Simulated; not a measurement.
## Two states of NiB2F8

```
Ni F B
1.0
     6.25226    0.00000    0.00000
     1.56917    4.14380    0.00000
     0.00000    0.00000   20.85549
Ni F B
1 8 2
Direct
  0.77623 0.08468 0.54327
  0.09455 0.12231 0.46251
  0.76188 0.92834 0.42047
  0.37174 0.22697 0.49757
  0.14864 0.98501 0.59243
  0.20420 0.48489 0.41474
  0.49271 0.65339 0.57681
  0.67087 0.58444 0.46493
  0.04857 0.55044 0.50972
  0.17572 0.36984 0.47072
  0.66922 0.72218 0.40757
```

Single point with r2SCAN, with U = 3.41 eV and J = 0.47 eV on Ni d (all-electron-ortho-atomic projectors), dipole correction along c. Cutoff 500 eV, PAW datasets, 3×4×1 (shifted by 0, 0.5, 0 steps) k mesh, fermi-dirac filling (width 0.1 eV).

State A: no moments (no spin polarisation). State B: Ni1 up, F5 down, F7 down (collinear spin).

Compare the two self-consistent states.

State B is lower by 343.8 meV an atom at zero smearing; in free energy at this smearing B lies -330.5 meV an atom from A.

```
state  free energy (meV/atom)  largest moment in a small sphere (μB)  net moment (μB/cell)           gap on mesh (eV)  pressure (GPa)  largest force (eV/Å)
    A                   330.5                                   0.00                  0.00  0.08 (under the smearing)             1.9                 11.34
    B                     0.0                                   1.88                  2.00                       0.34             2.0                 11.88
```

Origin: a slab in vacuum, so it need not be a known compound. Caveats: the exchange-correlation potential is rough where the density is thin; an odd or shifted mesh can miss the band edges, so this level's true gap may be smaller; atoms or cell far from equilibrium; gaps of Fe, Co and Ni magnets come out low on these datasets; stress is the mean over slab and vacuum; the k mesh is coarse if the cell is a metal.

Of two timed runs behind this (inputs of 11 atoms), the shorter needed 3 min of wall time and the longer 3.4 min, on 2 threads of Arm Neoverse V1. Launch command: `dft run input.yaml --threads 2 --pin off --max-ram 5120MiB --backend cpu --events-out ev --progress --plain --runs-dir out`. The hosts were shared, and the program was a development build.
